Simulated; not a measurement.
## In5Sb: a bulk modulus from differences

The cell was found from a proposed guess, not taken from experiment.

Method: DFT PBE, scalar-relativistic, plane waves, PAW. Settings of the last relaxation (6-atom cell): 420 eV, 10×10×2 k points, Gaussian smearing of 0.10 eV, no spin polarisation.

Space group P4/mmm (No. 123). a = 3.352 Å, b = 3.352 Å, c = 14.867 Å, α = 90.00°, β = 90.00°, γ = 90.00°
```csv
atom,site,symmetry,x,y,z
In,2h,4mm,0.5000,0.5000,0.1662
In,2g,4mm,0.0000,0.0000,0.3356
In,1d,4/mmm,0.5000,0.5000,0.5000
Sb,1a,4/mmm,0.0000,0.0000,0.0000
```

The cell was set to several volumes, with shape and atoms relaxed at each where symmetry leaves them free. Pressure is positive in compression, and energies count from the lowest row. No row has a gap on its mesh.

| row | V (Å³/atom) | P (GPa) | ΔE (meV/atom) |
| --- | --- | --- | --- |
| 1 | 24.498 | 6.55 | 59.4 |
| 2 | 25.333 | ? | ? |
| 3 | 26.168 | 2.65 | 12.6 |
| 4 | 27.004 | 1.18 | 2.8 |
| 5 | 27.839 | -0.03 | 0.0 |
| 6 | 28.674 | -1.01 | 2.9 |
| 7 | 29.509 | -1.82 | 10.3 |
| 8 | 30.623 | -2.65 | 26.0 |

**Question.** Find B = −V·ΔP/ΔV from rows 4 and 6 and from rows 1 and 3, and from the two its slope B′ and its value B0 at zero pressure.

**Answer.** Rows 4 and 6 give −(27.004 + 28.674)/2 × (-1.01 − (1.18))/(28.674 − 27.004) = 36.5 GPa at a mean pressure of 0.08 GPa. Rows 1 and 3 give −(24.498 + 26.168)/2 × (2.65 − (6.55))/(26.168 − 24.498) = 59.2 GPa at a mean pressure of 4.60 GPa. So B′ = (59.2 − 36.5)/(4.60 − (0.08)) = 5.02 and B0 = 36.5 − 5.02 × (0.08) = 36.1 GPa. A third-order Birch–Murnaghan fit to all the energies gives B0 = 36.3 GPa and B′ = 5.7.

**Question.** Estimate the pressure and energy of row 2.

**Answer.** From row 5, V0 = 27.839 × (1 + (-0.03)/36.1) = 27.816 Å³/atom. Murnaghan's form P = (B0/B′)·[(V0/V)^B′ − 1] gives (36.1/5.02) × [(27.816/25.333)^5.02 − 1] = 4.31 GPa; the computed pressure is 4.42 GPa, so the estimate is off by -0.11 GPa. The work of compression from row 3, with the mean of the two pressures, gives ΔE = 12.6 + (4.31 + 2.65)/2 × (26.168 − 25.333)/160.2 × 1000 = 30.7 meV/atom (1 eV/Å³ = 160.2 GPa); the computed value is 30.9 meV/atom.

Spin–orbit coupling, which can matter for Sb, is left out. All volumes keep the k mesh of the relaxed cell. Symmetry constrained the relaxation, so the result can be a saddle point.

Wall times with 6 atoms in the input, where recorded: PBE cell relaxation (2 runs), 12 to 46 s each; PBE fixed-volume relaxation (7 runs), 26 to 46 s each. They ran on one thread of Intel Xeon 6975P-C (Granite Rapids). Launch command: `dft run input.yaml --threads 1 --pin off --max-ram 2560MiB --backend cpu --events-out ev --progress --plain --runs-dir out`. This isn't a like-for-like benchmark. The hosts were shared with other jobs. The program was a development build.
